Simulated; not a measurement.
**What a trial cell of Ti3C relaxes into**

Computed with DFT PBE, scalar-relativistic, plane waves, PAW. Cutoff 420 eV, Gaussian smearing, Γ-centred meshes. Cell and atoms relax first on a coarse mesh, the cell is then made exact in the group found at 0.06 to 0.08 Å, and last on a converged mesh; the steps can't lower the symmetry of their start. No spin polarisation.

The guess for Ti3C was proposed by analogy with related compounds (P6_322, No. 182). Its size is a guess.

Space group P6_322 (No. 182). a = 5.110 Å, b = 5.110 Å, c = 4.670 Å, α = 90.00°, β = 90.00°, γ = 120.00°
```json
{"atom": "Ti", "site": "6g", "symmetry": ".2.", "x": "0.0000", "y": "0.6670", "z": "0.5000"}
{"atom": "C", "site": "2c", "symmetry": "3.2", "x": "0.6667", "y": "0.3333", "z": "0.7500"}
```

Energies over the elements count from the elements' standard structures at the same level, with no fitted energy shifts.

**Question.** Describe the relaxed structure.

**Answer.** The symmetry stays P6_322 (No. 182). The volume per atom grows by 10.0 %, from 13.2 to 14.5 Å³. The shortest distance goes from 2.07 Å (Ti–C) to 2.11 Å (Ti–C). Conventional cell: a = 5.216 Å, c = 4.931 Å. Ti is surrounded by 2 C at 2.11 Å and 12 Ti at 2.97–3.09 Å; C is surrounded by 6 Ti at 2.11 Å.

```xyz
8
Lattice="5.2162 0.0000 0.0000 -2.6081 4.5174 0.0000 0.0000 0.0000 4.9310" Properties=species:S:1:pos:R:3 pbc="T T T"
Ti   -1.7165    2.9730    2.4655
Ti    1.7165    2.9730    0.0000
Ti    3.4330    0.0000    2.4655
Ti   -0.8916    1.5444    0.0000
Ti    0.8916    1.5444    2.4655
Ti    1.7833    0.0000    0.0000
C     2.6081    1.5058    3.6983
C     0.0000    3.0116    1.2328
```

**Question.** How does it come out in energy, and is it a metal?

**Answer.** The energy over the elements is −0.41 eV/atom. The gap on the 6×6×6 mesh of the 8-atom cell is 0 eV (a metal).

The last run used Gaussian smearing of 0.10 eV. The reference form of C is held partly by dispersion forces, which this level lacks. Symmetry constrained the relaxation, so the result can be a saddle point. Another cell of the same search, in P-3m1, lies 32 meV/atom lower, so this cell isn't the stable form at this level.

Wall-clock times, where recorded: PBE cell relaxation (3 runs, 4 to 8 atoms), 26 to 58 s each; PBE single point (8 atoms), 40 s. They ran on one thread of Intel Xeon at 2.7 GHz. Launch command: `dft run input.yaml --threads 1 --pin off --max-ram 2560MiB --backend cpu --events-out ev --progress --plain --runs-dir out`. This isn't a like-for-like benchmark. The hosts were shared, and the program was a development build.
